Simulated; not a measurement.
Ionic part of the dielectric constant of MgPtS₃, mode by mode

These are results of DFT PBE, scalar-relativistic, plane waves, PAW, not measurements. Cutoff 420 eV, 6×6×6 k-points (Γ-centred), fixed occupations. No spin polarisation. Phonons by linear response, acoustic sum rule imposed.

Space group R-3 (No. 148), trigonal, a = 6.232 Å, c = 18.445 Å. Mg on its first site is surrounded by 6 S at 2.63 Å and 2 Pt at 3.19 Å; Mg on its second site is surrounded by 6 S at 2.55 Å; Pt is surrounded by 6 S at 2.41–2.42 Å and 1 Mg at 3.19 Å; S is surrounded by 2 Pt at 2.41–2.42 Å and 2 Mg at 2.55–2.63 Å.

It was reached by relaxing an invented guess, and it needn't be the stable form of this composition. Spin–orbit coupling is left out, which matters for heavy elements.

The primitive cell has V = 206.78 Å³ and ε∞,xx = 9.513. Each polar mode adds Δε = (4.92064×10⁷/V)·S/ν² along x, with S its oscillator strength in e²/amu, ν in cm⁻¹ and V in Å³.

Question: From these modes, find each Δε and ε0,xx.
| ν (cm⁻¹) | S_xx (e²/amu) |
| --- | --- |
| 136.94 | 0.07271 |
| 212.85 | 0.2325 |
| 276.44 | 0.08972 |
| 308.86 | 0.2354 |
| 331.27 | 0.3028 |

Answer:
```json
{"ν (cm⁻¹)": "136.94", "Δε": "0.92"}
{"ν (cm⁻¹)": "212.85", "Δε": "1.22"}
{"ν (cm⁻¹)": "276.44", "Δε": "0.28"}
{"ν (cm⁻¹)": "308.86", "Δε": "0.59"}
{"ν (cm⁻¹)": "331.27", "Δε": "0.66"}
```

The sum is 3.67, so ε0,xx = 13.18; the run's tensor has 13.18.

Question: Where do the longitudinal modes lie for a wave vector along x?

Answer: At 141.50, 223.25, 279.38, 315.16, 348.87 cm⁻¹. The Lyddane–Sachs–Teller product Π(ν_LO/ν_TO)² = 1.39 agrees with ε0/ε∞ = 1.39.

Timing: the PBE phonon run behind this needed 11 min of wall time on 3 threads of Intel Xeon Platinum 8175M (Skylake/Cascade Lake), with a peak memory of 4.8 GiB. Launch command: `dft run input.yaml --threads 3 --pin off --max-ram 7680MiB --backend cpu --events-out ev --progress --plain --runs-dir out`. The host was shared, so the time is rough. The program was a development build.
